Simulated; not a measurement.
Level of theory: DFT PBE, scalar-relativistic, plane waves, PAW. All cells share a 420 eV cutoff and Γ-centred k meshes spaced about 0.3 Å⁻¹ or finer (0.25 for metals, 2π included). Collinear spin where magnetic atoms keep a moment.

Temperature and zero-point effects are left out.

Two relaxed structures of TiZn₃N₃:

A. (ferromagnetic moments up to 0.7 μB)

```
CELL_PARAMETERS angstrom
3.28033 0.00000 0.00000
-1.64017 2.84085 0.00000
0.00000 0.00000 16.99470
ATOMIC_POSITIONS crystal
Ti 0.00000 0.00000 0.50000
Ti 0.00000 0.00000 0.00000
Zn 0.66667 0.33333 0.25000
Zn 0.33333 0.66667 0.37267
Zn 0.33333 0.66667 0.12733
Zn 0.33333 0.66667 0.75000
Zn 0.66667 0.33333 0.87267
Zn 0.66667 0.33333 0.62733
N 0.33333 0.66667 0.25000
N 0.66667 0.33333 0.07052
N 0.66667 0.33333 0.42948
N 0.66667 0.33333 0.75000
N 0.33333 0.66667 0.57052
N 0.33333 0.66667 0.92948
```

B. (no moments)

```
CELL_PARAMETERS angstrom
4.27795 0.00000 0.00000
0.00000 4.27795 0.00000
0.00000 0.00000 4.27795
ATOMIC_POSITIONS crystal
Ti 0.50000 0.50000 0.50000
Zn 0.50000 0.00000 0.00000
Zn 0.00000 0.50000 0.00000
Zn 0.00000 0.00000 0.50000
N 0.00000 0.50000 0.50000
N 0.50000 0.00000 0.50000
N 0.50000 0.50000 0.00000
```

Question: Which is lower in energy, and by how much?

Answer: A is lower, by 76 meV/atom. A has space group P6_3/mmc (No. 194), 11.3 Å³/atom and no gap on its mesh; B has space group Pm-3m (No. 221), 11.2 Å³/atom and no gap. Counting N atoms around Ti and Zn (those within 1.25 times the shortest such distance or 1.15 times the sum of covalent radii; a slash parts the counts of unlike sites), A has Ti 6, Zn 3/4 and B has Ti 6, Zn 4. Their magnetic states differ too, which can make part of the margin. In A, Ti has 6 N at 2.24 Å and 6 Zn at 2.88 Å; Zn on a site of symmetry -6m2 is surrounded by 3 N at 1.89 Å; N on a site of symmetry -6m2 has 3 Zn at 1.89 Å and 2 Zn at 2.08 Å; 2 more sites not described. In B, Ti has 6 N at 2.14 Å and 12 Zn at 3.02 Å; Zn has 4 N at 2.14 Å, 4 Ti at 3.02 Å and 8 Zn at 3.02 Å; around N lie 2 Ti at 2.14 Å and 4 Zn at 2.14 Å. Both come from trial cells of a structure search.

Trial moments fell under 0.15 μB along the way in Pm-3m; another start might hold them. Cells relaxed within their symmetry can be saddle points.

Run times: 3 of the runs behind this (PBE cell relaxation; inputs of 7 to 14 atoms) took 36 s to 13 min of wall time each, on one thread of Intel Xeon at 2.5 GHz (Skylake/Cascade Lake). Launch command: `dft run input.yaml --threads 1 --pin off --max-ram 2560MiB --backend cpu --events-out ev --progress --plain --runs-dir out`. The hosts were shared, so the times are rough. The program was a development build.
